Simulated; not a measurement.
Theory: DFT PBE, scalar-relativistic, plane waves, PAW. All cells share a 420 eV cutoff and Γ-centred k meshes spaced at most about 0.3 Å⁻¹ (2π included). No spin polarisation in the final relaxations.

All energies are static (0 K, no zero-point motion).

Two relaxed structures of SiGeC2:

1.

```
Si Ge C
1.0
     3.17800    0.00000    0.00000
     0.00000    3.17800    0.00000
     0.00000    0.00000    4.48681
Si Ge C
1 1 2
Direct
  0.50000 0.50000 0.50000
  0.00000 0.00000 0.00000
  0.50000 0.00000 0.26447
  0.00000 0.50000 0.73553
```

2.

```
Si Ge C
1.0
     3.17438    0.00000    0.00000
    -1.58719    2.74909    0.00000
     0.00000    0.00000   10.39420
Si Ge C
2 2 4
Direct
  0.00000 0.00000 0.68723
  0.00000 0.00000 0.18723
  0.66667 0.33333 0.93832
  0.33333 0.66667 0.43832
  0.66667 0.33333 0.74469
  0.33333 0.66667 0.24469
  0.00000 0.00000 0.50576
  0.00000 0.00000 0.00576
```

Question: Which would you expect to be lower, and how large is the difference?

Answer: Cell 1 is lower, by 5 meV/atom. Cell 1 has Si and Ge ordered on zinc blende sites, space group P-4m2 (No. 115), 11.3 Å³/atom and a gap of 1.50 eV on its mesh; cell 2 has space group P6_3mc (No. 186), 11.3 Å³/atom and a gap of 2.31 eV. Counting C atoms around Ge and Si (those within 1.25 times the shortest such distance or 1.15 times the sum of covalent radii), cell 1 and cell 2 both have Si 4, Ge 4. Even the lower one lies +0.13 eV/atom against the reference forms of the elements (uncorrected), so neither is stable at this level. Both come from invented guesses.

Kohn–Sham gaps at this level usually fall short of measured ones. Cells relaxed within their symmetry can be saddle points.

Of two of the runs behind this (PBE cell relaxation; inputs of 4 to 8 atoms), the shorter took 19 s of wall time and the longer 67 s, on one thread of Arm Neoverse V1. Launch command: `dft run input.yaml --threads 1 --pin off --max-ram 2560MiB --backend cpu --events-out ev --progress --plain --runs-dir out`. The hosts were shared, so the times are rough. The program was a development build.
